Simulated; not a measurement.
Crystal: MgTi2.

```
Mg Ti
1.0
     4.74624    0.00000    0.00000
    -2.37312    4.11037    0.00000
     0.00000    0.00000    2.81445
Mg Ti
1 2
Cartesian
  0.0000 0.0000 0.0000
  0.0000 2.7403 1.4072
  2.3731 1.3701 1.4072
```

The cell was built by a generator and needn't be a form met in nature.

| Quantity | Value |
| --- | --- |
| Program | unnamed code |
| Task | relaxation of cell and atoms |
| Functional | LDA |
| Potentials or basis | built-in PAW |
| Cutoff | 420 eV (not typed: the program's choice for these potentials) |
| k mesh | 7 × 7 × 9 |
| Occupations | fermi-dirac, width 0.05 eV |
| Spin | no spin polarisation |

At the start: volume 18.30 Å³/atom.

Question: How do energy, volume and symmetry change on relaxing?

Answer: It ends after 5 steps and the volume is 16.90 Å³/atom (-7.7 %); space group P6/mmm (No. 191, to 0.05 Å).

Step by step:
```csv
step,energy change (eV),largest force (eV/Å),volume (Å³)
1,0.0000,0.0000,54.91
2,-0.0589,0.0000,48.49
3,-0.0867,0.0000,50.93
4,-0.0871,0.0000,50.70
5,-0.0867,0.0000,50.70
```

Final structure:
```
Mg Ti
1.0
     4.61885    0.00000    0.00000
    -2.30943    4.00004    0.00000
     0.00000    0.00000    2.74427
Mg Ti
1 2
Direct
  0.00000 0.00000 0.00000
  0.33333 0.66667 0.50000
  0.66667 0.33333 0.50000
```

Caveat: the plane-wave basis is chosen anew once the cell has moved, so the energies of steps on either side of that aren't comparable; the PAW data sets come from PBE, with cores solved anew for the run's functional, which leaves a small shift of forces and pressure.

Time and hardware: the LDA cell relaxation behind this (3 atoms in its input) took 7.8 s (wall time) on 2 threads of Arm Neoverse V2, with a peak memory of 0.34 GiB. Command: `dft run input.yaml --threads 2 --pin off --max-ram 5632MiB --backend cpu --events-out ev --progress --plain --runs-dir out`. The host was shared, and the program was a development build.
